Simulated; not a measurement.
Migration barriers of anion vacancies in rocksalt crystals

Calculated with an electronic-structure code (density functional theory, PAW, plane waves); no spin–orbit coupling unless a column names it. Nudged elastic band with a climbing image, PBEsol, fixed supercells of 63 atoms, the single k point (¼, ¼, ¼) without its symmetry partners, no charge corrections. The last column is HSE06 on the PBEsol first end and highest image.

```tsv
crystal	atom that jumps	cell charge	moment (μB)	jump of the moving atom (Å)	barrier forward (eV)	barrier back (eV)	HSE06 forward (eV)
CdO	O	0	0 (no spin)	3.19	1.43	1.43	–
CdO	O	+2	0 (no spin)	3.15	1.28	1.28	1.45
LiCl	Cl	+1	0 (no spin)	3.42	0.78	0.78	0.79
LiF	F	0	1.0	2.86	1.99	1.99	–
LiH	H	+1	0 (no spin)	2.69	0.57	0.57	0.59
MgO	O	0	0 (no spin)	3.00	4.27	4.27	–
MgS	S	+2	0 (no spin)	3.49	1.81	1.81	1.89
NaCl	Cl	0	1.0	3.95	1.32	1.32	–
PbS	S	+2	0 (no spin)	4.14	0.87	0.87	0.90
RbCl	Cl	+1	0 (no spin)	4.46	?	?	?
```

Problem. Estimate the barrier for the jump of Cl in RbCl (anion vacancy, charge +1).

Solution. The run gave 0.61 eV forward and 0.61 eV back, HSE06 0.66 eV forward.

Problem. With an assumed attempt frequency of 10¹³ per second, and taking the larger of each row's two barriers, how often does the easiest jump occur at 300 K and at 1000 K?

Solution. H in LiH (q = +1), 0.57 eV: 10¹³·exp(−0.57/0.02585) ≈ 3e+03 and 10¹³·exp(−0.57/0.08617) ≈ 1e+10 per second.

Each band follows one chosen jump, which needn't be the easiest path. The one k point singles out an axis, so ends can be distorted along it. These are migration barriers alone; diffusion also needs the defect to form.

The barriers follow ionic charge and the electrons left in the vacancy more than jump length: Cl moves farther in RbCl than in LiCl, yet meets a lower barrier. Among the empty vacancies, every singly charged case lies below every doubly charged one, as expected when a divalent anion must squeeze between divalent cations. PbS comes closest to the monovalent group, probably because its soft, highly polarisable lattice screens the saddle point well.

The neutral vacancy in MgO is the extreme case, at 4.27 eV. Its two trapped electrons stand in for the missing anion's charge, and the jump must carry them the opposite way while the oxygen ion splits their cavity at the saddle. In CdO, filling the vacancy raises the barrier only from 1.28 to 1.43 eV, which suggests that the extra electrons are largely spread over Cd s conduction states and take little part in the jump. For hydrogen in LiH, zero-point motion and tunnelling could make the room-temperature rate differ appreciably from the classical estimate.

Cost: 10 timed runs behind this (PBEsol path search; inputs of 63 atoms) took 7.6 to 62 s of wall time each (median 27 s), on one NVIDIA GB200 or GB300 GPU, with 8 threads of Arm Neoverse V2. Launch command of the longest: `dft run in.yaml --threads 8 --pin off --max-ram 118750MiB --runs-dir r --events-out ev --progress --plain --backend cuda --devices 0,`. The hosts were shared, and the program was a development build.
